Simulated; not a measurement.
What DFT gives for ZnCu2GeS4

```yaml
crystal:
  lattice:
    - [0.00000, 5.39628, 0.00000]
    - [5.39628, 0.00000, 0.00000]
    - [2.69814, 2.69814, -5.31203]
  atoms:
    - { symbol: Cu, position: [0.25000, 0.75000, 0.50000] }
    - { symbol: Cu, position: [0.75000, 0.25000, 0.50000] }
    - { symbol: Ge, position: [0.50000, 0.50000, 0.00000] }
    - { symbol: Zn, position: [0.00000, 0.00000, 0.00000] }
    - { symbol: S, position: [0.37940, 0.37940, 0.75260] }
    - { symbol: S, position: [0.62060, 0.13200, 0.24740] }
    - { symbol: S, position: [0.86800, 0.86800, 0.75260] }
    - { symbol: S, position: [0.13200, 0.62060, 0.24740] }
```

Single point with r2SCAN, no spin polarisation. Cutoff 500 eV, PAW datasets, 5×5×5 Γ-centred k mesh, methfessel-paxton filling (width 0.1637 eV).

(1) What is the band gap?

(2) What does the stress say?

(3) Describe some of the short contacts.

(4) How is the charge shared?

Origin: a known structure type with other elements, at an estimated volume, so it need not be a known compound. Caveats: wide smearing.

Answers

(1) The gap is 0.56 eV, direct at the points sampled.

(2) The pressure is -3.2 GPa (compression positive), so with the atoms held at these fractions the cell would first shrink. The principal stresses -3.7, -3.7, -2.2 GPa differ, so its shape would change too.

(3) Ge–S at 2.28 Å: least valence density 0.64 e/Å³ and ELF 0.63 there. Cu–S at 2.33 Å: least valence density 0.47 e/Å³ and ELF 0.21 there. Zn–S at 2.35 Å: least valence density 0.46 e/Å³ and ELF 0.33 there. Both are smooth PAW fields, read partly inside the augmentation spheres.

(4) Bader charges in e: Zn +0.97, Cu +0.54, Ge +1.34, S -0.85. In the mean Ge gives up most and S takes most.

Timing: the run behind this (8 atoms in its input) needed 2.9 min on one thread (processor not recorded). The program was a development build.
